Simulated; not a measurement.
The calculation used DFT PBE, scalar-relativistic, plane waves, PAW. All cells share a 420 eV cutoff and Γ-centred k meshes spaced at most about 0.3 Å⁻¹ (2π included). No spin polarisation in the final relaxations.

Temperature and zero-point effects are left out. All come from trial cells, and lower structures may exist.

Question: Which of these relaxed structures of GeS2 is the lowest in energy?
A.

Space group P6_522 (No. 179). a = 11.153 Å, b = 11.153 Å, c = 5.754 Å, α = 90.00°, β = 90.00°, γ = 120.00°
```
atom  site  symmetry       x       y       z
  Ge    6a       .2. 0.6282  0.0000  0.0000
   S    6b       ..2  0.4480  0.8961  0.7500
   S    6b       ..2  0.8604  0.1396  0.0833
```

B.

Space group Im-3m (No. 229). a = 11.863 Å, b = 11.863 Å, c = 11.863 Å, α = 90.00°, β = 90.00°, γ = 90.00°
```
atom  site  symmetry       x       y       z
  Ge   12d     -4m.2  0.0000  0.5000  0.2500
   S   24h      m.m2  0.1753  0.5000  0.1753
```

Answer: B. It has space group Im-3m (No. 229); the next, A, with space group P6_522 (No. 179), lies 122 meV/atom higher. Counting S atoms around Ge (those within 1.25 times the shortest such distance or 1.15 times the sum of covalent radii), the lowest and the next both have Ge 4.

Cells relaxed within their symmetry can be saddle points. The part of the Crystallography Open Database at hand lists GeS2 in space groups No. 14, 43, 122; no cell shown has one of them. Some structure types and database cells were kept out of the candidates from the start, so a known form may be missing.

Run times: of two of the runs behind this (PBE cell relaxation; inputs of 18 atoms), the shorter took 3.7 min of wall time and the longer 17 min, on one thread of Arm Neoverse V1. Launch command: `dft run input.yaml --threads 1 --pin off --max-ram 2560MiB --backend cpu --events-out ev --progress --plain --runs-dir out`. The hosts were shared with other jobs. The program was a development build.
